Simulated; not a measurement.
## Pressure against volume in SiSbSe

The cell was found from a proposed guess, not taken from experiment.

All numbers below come from DFT PBE, scalar-relativistic, plane waves, PAW. The final run on the 6-atom cell used 420 eV, a Γ-centred 6×4×4 mesh, 0.02 eV smearing and no spin polarisation.

```yaml
crystal:
  lattice:
    - [4.80796, 0.00000, 0.00000]
    - [0.00000, 6.33802, 0.00000]
    - [-1.34198, 0.00000, 6.65935]
  atoms:
    - { symbol: Si, position: [0.00000, 0.73693, 0.00000] }
    - { symbol: Si, position: [0.00000, 0.26307, 0.00000] }
    - { symbol: Sb, position: [0.70819, 0.00000, 0.18261] }
    - { symbol: Sb, position: [0.29181, 0.00000, 0.81739] }
    - { symbol: Se, position: [0.73353, 0.50000, 0.77764] }
    - { symbol: Se, position: [0.26647, 0.50000, 0.22236] }
```

The cell was set to several volumes, with shape and atoms relaxed at each where symmetry leaves them free. Pressure is positive in compression, and energies count from the lowest row.

```tsv
row	V (Å³/atom)	P (GPa)	ΔE (meV/atom)	gap on mesh (eV)
1	29.763	0.97	9.2	0.54
2	30.778	?	?	?
3	31.792	0.31	1.8	0.86
4	32.807	0.13	0.5	0.97
5	33.822	0.00	0.1	1.07
6	34.836	-0.02	0.0	1.17
7	35.851	-0.06	0.3	1.23
8	37.204	-0.10	0.9	1.25
```

Question: Find B = −V·ΔP/ΔV from rows 5 and 7 and from rows 1 and 3, and from the two its slope B′ and its value B0 at zero pressure.

Answer: Rows 5 and 7 give −(33.822 + 35.851)/2 × (-0.06 − (0.00))/(35.851 − 33.822) = 1.0 GPa at a mean pressure of -0.03 GPa. Rows 1 and 3 give −(29.763 + 31.792)/2 × (0.31 − (0.97))/(31.792 − 29.763) = 10.0 GPa at a mean pressure of 0.64 GPa. So B′ = (10.0 − 1.0)/(0.64 − (-0.03)) = 13.43 and B0 = 1.0 − 13.43 × (-0.03) = 1.4 GPa. A third-order Birch–Murnaghan fit to all the energies gives B0 = 2.3 GPa and B′ = 21.4.

Question: Estimate the pressure and energy of row 2.

Answer: From row 6, V0 = 34.836 × (1 + (-0.02)/1.4) = 34.338 Å³/atom. Murnaghan's form P = (B0/B′)·[(V0/V)^B′ − 1] gives (1.4/13.43) × [(34.338/30.778)^13.43 − 1] = 0.35 GPa; the computed pressure is 0.56 GPa, so the estimate is off by -0.21 GPa. The work of compression from row 3, with the mean of the two pressures, gives ΔE = 1.8 + (0.35 + 0.31)/2 × (31.792 − 30.778)/160.2 × 1000 = 3.9 meV/atom (1 eV/Å³ = 160.2 GPa); the computed value is 4.4 meV/atom.

Question: Fit the gap against pressure through the other rows and estimate it at the computed pressure of row 2.

Answer: Over the 7 rows the mean pressure is 0.1757 GPa and the mean gap is 1.013 eV. The sums of products of deviations are S_xx = 0.8518 and S_xy = -0.5515, so the slope is -0.5515/0.8518 = -0.6475 (r = -0.97, rms misfit 0.06 eV). At 0.56 GPa the line gives 1.013 + (-0.6475) × (0.56 − 0.1757) = 0.76 eV. The computed value is 0.69 eV, so the line is off by +0.07 eV, about as much as the largest miss among the fitted rows (0.07 eV). The rows follow a line poorly: the gap bends, or the lowest transition changes along the series.

Weakly bound directions are ill-defined at this level, which has no dispersion term. Spin–orbit coupling, which can matter for Sb, is left out. Kohn–Sham gaps at this level usually fall short of measured ones. The missing spin–orbit coupling can work the other way here. All volumes keep the k mesh of the relaxed cell. A later test with randomly moved atoms came back to the same energy, though modes that don't fit the test's cell weren't probed.

Wall time of the runs with 6 atoms in the input, where recorded: PBE cell relaxation (2 runs), 28 to 40 s each; PBE fixed-volume relaxation (7 runs), 50 s to 1.9 min each. They ran on one thread of AMD EPYC 9R45 (Zen 5). Launch command: `dft run input.yaml --threads 1 --pin off --max-ram 2560MiB --backend cpu --events-out ev --progress --plain --runs-dir out`. Each time covers all that its run computed. The hosts were shared with other jobs. The program was a development build.
